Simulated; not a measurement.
## Structure optimisation: manganese, simple cubic

Level of theory: DFT, revPBE, plane waves (420 eV) with PAW, scalar-relativistic. The PAW files were generated under PBE, with cores re-solved for the functional.

k-point mesh 12×12×12, Fermi-Dirac smearing 0.05 eV, starting moments 3.00, -3.00 μB. Cell and atoms relax.

Starting structure:

```yaml
crystal:
  lattice:
    - [0.00000, 2.33246, 2.33246]
    - [2.33246, 0.00000, 2.33246]
    - [2.33246, 2.33246, 0.00000]
  atoms:
    - { symbol: Mn, position: [0.00000, 0.00000, 0.00000] }
    - { symbol: Mn, position: [0.50000, 0.50000, 0.50000] }
```

What cell does the relaxation end in?

Pm-3m (spin ignored) with a = 2.412 Å; 14.04 Å³ per atom against 12.69 at the start (10.6 %).

How much energy does the relaxation gain?

38.0 meV per atom.

Path of the relaxation (the plane waves are chosen anew near the end, which can shift the energy a little):

```
step  E − E(final) (meV/atom)  V (Å³/atom)  P (GPa)  max force (eV/Å)
   0                    37.97       12.689    10.38             0.000
   1                    15.18       13.146     5.93             0.000
   2                     1.40       13.807     1.22             0.000
   3                     0.65       14.025     0.06             0.000
   4                     0.65       14.037     0.00             0.000
   5                     0.00       14.037     0.03             0.000
```

Which magnetic state does it end in?

antiferromagnetic, largest moment 2.47 μB in the atomic sphere; moments 2.47, -2.47 μB.

The revPBE relaxation behind this (2 atoms in its input) needed 7.9 s of wall time on 2 threads of Intel Xeon Platinum 8375C (Ice Lake). The host was shared with other jobs. The program was a development build.
